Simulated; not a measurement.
Forms of NbAg3Te3: one energy to predict

These are results of DFT PBE, scalar-relativistic, plane waves, PAW, not measurements. All cells share a 420 eV cutoff and Γ-centred k meshes spaced at most about 0.3 Å⁻¹ (about 0.25 or finer for metals, 2π included). Cells run with spin keep no moment; the others have no spin polarisation.

All energies are static (0 K, no zero-point motion). Rows are sorted by volume; energies count from the lowest form computed. Coordination counts Te atoms around Ag and Nb (those within 1.25 times the shortest such distance or 1.15 times the sum of covalent radii; a plus sign parts nearer from farther groups; the shortest distance is added where it is long for a bond; a slash parts the counts of unlike sites).

| row | form | source | atoms | coordination | V (Å³/atom) | gap on mesh (eV) | ΔE (meV/atom) |
| --- | --- | --- | --- | --- | --- | --- | --- |
| 1 | P4mm | invented | 7 | Nb 4, Ag 3+1/8 from 3.5 Å | 24.2 | 0 | 73 |
| 2 | R3m | invented | 7 | Nb 3+3, Ag 4 | 25.3 | 0 | 0 |
| 3 | P4/mmm | invented | 7 | Nb 2, Ag 4 | 26.8 | 0 | ? |
| 4 | Pmmm | invented | 7 | Nb 4, Ag 4/4 from 3.5 Å | 27.2 | 0 | 61 |
| 5 | P6mm | invented | 7 | Nb 1+6, Ag 1 | 27.6 | 0 | 165 |

The cell of row 3:

```xyz
7
Lattice="3.8901 0.0000 0.0000 0.0000 3.8901 0.0000 0.0000 0.0000 12.4148" Properties=species:S:1:pos:R:3 pbc="T T T"
Nb    0.0000    0.0000    6.2074
Ag    0.0000    0.0000    0.0000
Ag    1.9450    1.9450    4.8237
Ag    1.9450    1.9450    7.5911
Te    1.9450    1.9450    0.0000
Te    0.0000    0.0000    3.5316
Te    0.0000    0.0000    8.8831
```

Q: How far above the lowest form does the open row lie?

A: 100 meV/atom, which puts it above row 1 and below row 5. Counting Te atoms around Ag and Nb, row 3 has Nb 2, Ag 4 and the lowest form (row 2) has Nb 3+3, Ag 4.

An observed structure of this formula, if there is one, may be missing.

For metals, differences of a few meV/atom aren't resolved. These runs have no spin–orbit coupling, which can matter for Te. Cells relaxed within their symmetry can be saddle points. Some candidate types were left out of the draw beforehand, so a known form may be missing.
